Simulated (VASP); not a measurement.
# BAs: core levels, initial state, by functional and GGA

BAs, F-43m (no. 216), 2 atoms in the cell.

| Functional | GGA | LASPH | Core level of B (eV) | Core level of As (eV) | Time (s) |
|---|---|---|---|---|---|
| LDA | CA | T | 171.50 | 35.57 | 3.4 |
| PBE | PE | T | 173.78 | 35.51 | 4.1 |
| PBEsol | PS | T | 173.93 | 35.43 | 4.4 |
| RPBE | RP | T | 173.95 | 35.67 | 4.7 |
| PBE | PE | F | 173.78 | 35.52 | 4.0 |

Limits: Levels are depths of As 3d, B 1s below the valence top.

## Input of the first row

INCAR:
```
ALGO = Normal ; EDIFF = 1E-7
ENCUT = 500 ; GGA = CA
ICORELEVEL = 1 ; ISMEAR = 0
KPAR = 2 ; LASPH = T
LCHARG = F ; LREAL = F
LWAVE = F ; NELM = 120
PREC = Accurate ; SIGMA = 0.02
```

KPOINTS:
```
k-points
0
Gamma
  9 9 9
```

POSCAR:
```
BAs
1.0
    0.0000000000      2.3885000000      2.3885000000
    2.3885000000      0.0000000000      2.3885000000
    2.3885000000      2.3885000000      0.0000000000
As B
1 1
Direct
    0.7500000000      0.7500000000      0.7500000000
    0.0000000000      0.0000000000      0.0000000000
```

Commands:
```
cat potpaw_LDA.64/As/POTCAR potpaw_LDA.64/B/POTCAR > POTCAR
mpirun -np 2 vasp_std > vasp.out
```

Changes of the last row against the first:
```
- GGA = CA
- LASPH = True
+ GGA = PE
+ LASPH = False
- cat potpaw_LDA.64/As/POTCAR potpaw_LDA.64/B/POTCAR > POTCAR
+ cat potpaw_PBE.64/As/POTCAR potpaw_PBE.64/B/POTCAR > POTCAR
```

VASP 6.6.1 took 3.4 s on 2 cores (Intel Xeon 6975P-C (Granite Rapids)), a shared host.
